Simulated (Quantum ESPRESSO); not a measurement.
IrO2:

```xyz
6
Lattice="0.0000 2.4267 2.4267 4.8534 2.4267 2.4267 0.0000 2.4267 -2.4267" Properties=species:S:1:pos:R:3 pbc="T T T"
Ir    0.0000    0.0000    0.0000
O     1.2134    1.2134    1.2134
O     3.6401    3.6401    3.6401
Ir    2.4267    2.4267    0.0000
O     3.6401    3.6401    1.2134
O     1.2134    3.6401    1.2134
```

Measurements of this composition are mostly on another form, of space group No. 136.

Program: Quantum ESPRESSO 7.5. Alike in all runs: task single point; potentials or basis PseudoDojo 0.4.1 SR PBE standard; spin collinear, antiferromagnetic start; cell as given; k mesh 4 × 4 × 4; cutoff (eV) 1143; smearing gaussian 0.05 eV; the mesh is coarse, so values aren't converged.

Problem. Order these runs on this cell by their pressure, lowest first.
A. level PBEsol
B. level PBEsol+U; U Ir d U = 3 eV
C. level PBEsol+U; U Ir d U = 6 eV

Solution. C (4.4 GPa), B (6.2 GPa), A (8.2 GPa).

Caveats: all runs use coarse meshes; the potentials were made for another functional, which shifts forces and pressure; the moment fell far below its start of 5 μB, so a state of higher moment may lie lower in energy (some runs).

Wall time of the runs with 6 atoms in the input: PBEsol single point, 2.3 min; PBEsol+U single point (2 runs), 2.5 to 2.7 min each. They ran on 2 MPI ranks of Arm Neoverse V1. Launch command of the longest: `OMP_NUM_THREADS=1 mpirun -n 2 pw.x -nk 2 -in pw.in > pw.out`. The times give a sense of scale, and aren't a controlled comparison. The hosts were shared with other jobs.
